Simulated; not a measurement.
The elements of this relaxed trial sheet are hidden behind letters. The sheet is periodic along a and b; c holds vacuum.

```
lattice vectors (Å)
   3.3408    0.0000    0.0000
  -1.6704    2.8932    0.0000
   0.0000    0.0000   29.7757
fractional positions
X 0.0000 0.0000 0.2855
Z 0.3333 0.6667 0.3384
Z 0.6667 0.3333 0.2325
```

Method: DFT PBE, scalar-relativistic, plane waves, PAW. Settings of the last relaxation (3-atom cell): 420 eV, 18×18×1 k points, Gaussian smearing of 0.10 eV, collinear spin.

```
Layer group                                : p-3m1 (No. 72)
In-plane cell                              : a = 3.341 Å, b = 3.341 Å, γ = 120.0°
Area per atom                              : 3.22 Å²
Thickness between the outermost nuclei     : 3.16 Å
Formation energy                           : −0.70 eV/atom
Gap on the 18×18×1 mesh of the 3-atom cell : 0 eV (a metal)
Net moment per atom                        : 0.20 μB
```

Energies are uncorrected and count from the elements' standard states at the same level.

**Question.** X is a d-block element of period 4 and Z is a p-block element of period 4. Which elements are they?

**Answer.** X = V, Z = Se, so the formula is VSe2. V at height 1.58 Å has 6 Se at 2.49 Å; Se at height 3.16 Å has 3 V at 2.49 Å. Other elements may fit the hints; this set was computed.

No Hubbard U is applied to the 3d shell of V. Another magnetic order may lie lower. Symmetry constrained the relaxation, so the result can be a saddle point.

Wall time of the runs with 3 atoms in the input, where recorded: PBE single point, 14 s; PBE cell relaxation, 77 s. They ran on one thread of Intel Xeon Platinum 8488C (Sapphire Rapids). Launch command: `dft run input.yaml --threads 1 --pin off --max-ram 3072MiB --backend cpu --events-out ev --progress --plain --runs-dir out`. This isn't a like-for-like benchmark. The hosts were shared, so the times are rough. The program was a development build.
